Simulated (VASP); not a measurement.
# Yb: density of states

Yb, Fm-3m (no. 225), 1 atom in the cell. PBE, DFT+U; PAW potentials Yb (PBE set).

What the run is for: density of states.

## Input

INCAR.step1:
```
SYSTEM = Yb
GGA = PE
ISPIN = 2
MAGMOM = 1
LORBIT = 11
LDAU = .TRUE.
LDAUTYPE = 2
LDAUL = 3
LDAUU = 7
LDAUJ = 0
ISMEAR = 1
SIGMA = 0.1
LWAVE = .FALSE.
LCHARG = .TRUE.
NBANDS = 32
PREC = Accurate
LASPH = .TRUE.
LREAL = .FALSE.
ALGO = Normal
EDIFF = 1E-6
NELM = 200
GGA_COMPAT = .FALSE.
ENCUT = 550
LMAXMIX = 6
KPAR = 2
```

INCAR.step2, as INCAR.step1 but for:
```
- ISMEAR = 1
- SIGMA = 0.1
- LCHARG = .TRUE.
+ ISMEAR = -5
+ LCHARG = .FALSE.
+ NEDOS = 4001
+ EMIN = -15.7934
+ EMAX = 9.2066
+ ICHARG = 11
```

KPOINTS.step1:
```
k-points
0
Gamma
  10 10 10
```

KPOINTS.step2:
```
Automatic mesh
0
Gamma
  25 25 25
  0 0 0
```

POSCAR:
```
Yb
1.0
    0.0000000000      2.7431000000      2.7431000000
    2.7431000000      0.0000000000      2.7431000000
    2.7431000000      2.7431000000      0.0000000000
Yb
1
Direct
    0.0000000000      0.0000000000      0.0000000000
```

Commands (each step's output is kept before the next begins):
```
cat potpaw_PBE.64/Yb/POTCAR > POTCAR
cp INCAR.step1 INCAR
cp KPOINTS.step1 KPOINTS
mpirun -np 2 vasp_std > vasp.out
cp INCAR.step2 INCAR
cp KPOINTS.step2 KPOINTS
mpirun -np 2 vasp_std > vasp.out
```

## Result

- States at the Fermi level (1/eV/atom): 0.933
- Gap on the mesh (eV): 0.000
- Fermi level (eV): 1.199

VASP 6.6.1 took 274 s on 2 cores (Intel Xeon 6975P-C (Granite Rapids)), a shared host.
